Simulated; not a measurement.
Theory: DFT PBE, scalar-relativistic, plane waves, PAW. All cells share a 420 eV cutoff and Γ-centred k meshes spaced about 0.3 Å⁻¹ or finer (0.25 for metals, 2π included). No spin polarisation.

These are static total energies at zero pressure.

Two forms of SiSbAu2N3 were relaxed alike.

A.

```
Si Sb Au N
1.0
     4.53372    0.00000    0.00000
    -1.40212    5.05603    0.00000
    -0.44197   -2.28867    5.01241
Si Sb Au N
1 1 2 3
Direct
  0.46796 0.88674 0.39896
  0.78291 0.37160 0.20014
  0.34478 0.63241 0.80011
  0.94434 0.02768 0.77853
  0.54680 0.62433 0.14247
  0.13702 0.73368 0.50681
  0.52620 0.22355 0.42298
```

B.

```
Si Sb Au N
1.0
     3.44212    0.00000    0.00000
     0.00000    4.19800    3.89214
     0.00000   -4.19800    3.89214
Si Sb Au N
1 1 2 3
Cartesian
  0.0000 0.0000 0.3615
  0.0000 0.0000 5.3484
  1.7211 1.4846 2.6904
  1.7211 -1.4846 2.6904
  0.0000 0.0000 2.0750
  0.0000 -2.8546 3.1476
  0.0000 2.8546 3.1476
```

Question: Which form is favoured at zero pressure, and by what margin per atom?

Answer: A is lower, by 0.38 eV/atom. A has space group P1 (No. 1), 16.4 Å³/atom and a gap of 0.39 eV on its mesh; B has space group Amm2 (No. 38), 16.1 Å³/atom and no gap. Counting N atoms around Au, Sb and Si (those within 1.25 times the shortest such distance or 1.15 times the sum of covalent radii, 1.27 where that leaves under three; a slash parts the counts of unlike sites), A has Si 3, Sb 3, Au 1/2 and B has Si 3, Sb 2, Au 4. Even the lower one lies +0.26 eV/atom against the reference forms of the elements (uncorrected), so neither is stable at this level. In A, Si is surrounded by 3 N at 1.67–1.76 Å and 1 Au at 2.62 Å; Sb has 2 N at 1.99–2.01 Å, 1 N at 2.14 Å and 1 Au at 2.65 Å; Au on its first site has 2 N at 2.06–2.11 Å; around N on its first site lie 1 Si at 1.70 Å, 1 Sb at 2.01 Å and 1 Au at 2.06 Å; 3 more sites not described. In B, Si has 3 N at 1.71–1.74 Å; Sb has 2 N at 2.16 Å; Au is surrounded by 4 N at 2.25–2.35 Å; N on a site of symmetry mm2 has 1 Si at 1.71 Å and 4 Au at 2.35 Å; 1 more site not described. Both come from trial cells of a structure search.

These runs have no spin–orbit coupling, which can matter for Au and Sb. Kohn–Sham gaps at this level usually fall short of measured ones. The missing spin–orbit coupling can work the other way here. Trial moments fell under 0.15 μB along the way in Amm2; another start might hold them. Small gaps are read on the mesh alone, and bands can cross between its points. With atoms moved at random, A came back. B had no clear such test and can be a saddle point.

Wall time of the runs with 7 atoms in the input, where recorded: PBE single point (2 runs), 84 s each on one thread; PBE cell relaxation (2 runs), 2.2 to 6.2 min each on 1 to 4 threads. They ran on Arm Neoverse N1. Launch command of the longest: `dft run input.yaml --threads 1 --pin off --max-ram 2560MiB --backend cpu --events-out ev --progress --plain --runs-dir out`. Each time covers all that its run computed. The hosts were shared with other jobs. The program was a development build.
